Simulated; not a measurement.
# Slab of diamond Si (111), 6 layers

The slab is cut from the diamond crystal, the stable phase, as relaxed on PAW files (19.70 Å³/atom), with 16 Å of vacuum and a dipole correction:

```
CELL_PARAMETERS angstrom
3.81974 0.00000 0.00000
-1.90987 3.30799 0.00000
0.00000 0.00000 23.01730
ATOMIC_POSITIONS crystal
Si 0.00000 0.00000 0.34756
Si 0.33333 0.66667 0.38144
Si 0.33333 0.66667 0.48306
Si 0.66667 0.33333 0.51694
Si 0.66667 0.33333 0.61856
Si 0.00000 0.00000 0.65244
```

Level of theory: DFT with LDA, scalar-relativistic, in the program; a Γ-centred 9×9×1 k mesh, Fermi–Dirac smearing of 0.02 eV, no spin polarisation. LAPW: all electrons, basis error target 1 meV/atom; PAW: frozen-core files, cutoff 420 eV.

The bulk energy comes from a cell in the slab's orientation on a 9×9×4 mesh. The surface energy is (E(slab) − N·E(bulk))/2A at zero smearing, the mean of both faces; thin slabs carry quantum-size effects.

The PAW files were made under PBE. Real surfaces of this kind reconstruct, which a 1×1 cell forbids.

As cut, the LAPW slab lies 2.679 eV above 6 atoms of bulk. What surface energy is that?

Over two faces of 12.64 Å² it is 106.0 meV/Å², and times 16.02 J/m² per eV/Å² that gives γ = 1.699 J/m².

What do relaxation and the other method give, and what work function comes out?



```csv
method,γ as cut (J/m²),γ relaxed (J/m²),Φ as cut (eV),Φ relaxed (eV)
LAPW,1.699,1.653,5.04,4.98
PAW,1.697,1.651,5.04,4.98
```

How do the spacings between the planes relax?

From the bottom face up: d12 -14.0 % of 0.780 Å, d23 +2.6 % of 2.339 Å, d34 -3.1 % of 0.780 Å, d45 +2.6 % of 2.339 Å, d56 -14.0 % of 0.780 Å.

What changes if the vacuum is set to 7 Å?

LAPW then gives: no gap, work function 4.78 (top) and 4.84 (bottom) eV; PAW: no gap, work function 4.77 (top) and 4.81 (bottom) eV. The program warns that the vacuum is too thin.

Run times: 8 timed runs behind this (inputs of 6 atoms) took 2.3 to 57 s of wall time each (median 19 s), on 2 threads of Arm Neoverse V1. Launch command: `dft run input.yaml --threads 2 --pin off --max-ram 4096MiB --backend cpu --events-out ev --progress --plain --runs-dir out`. The hosts were shared, so the times are rough. The program was a development build.
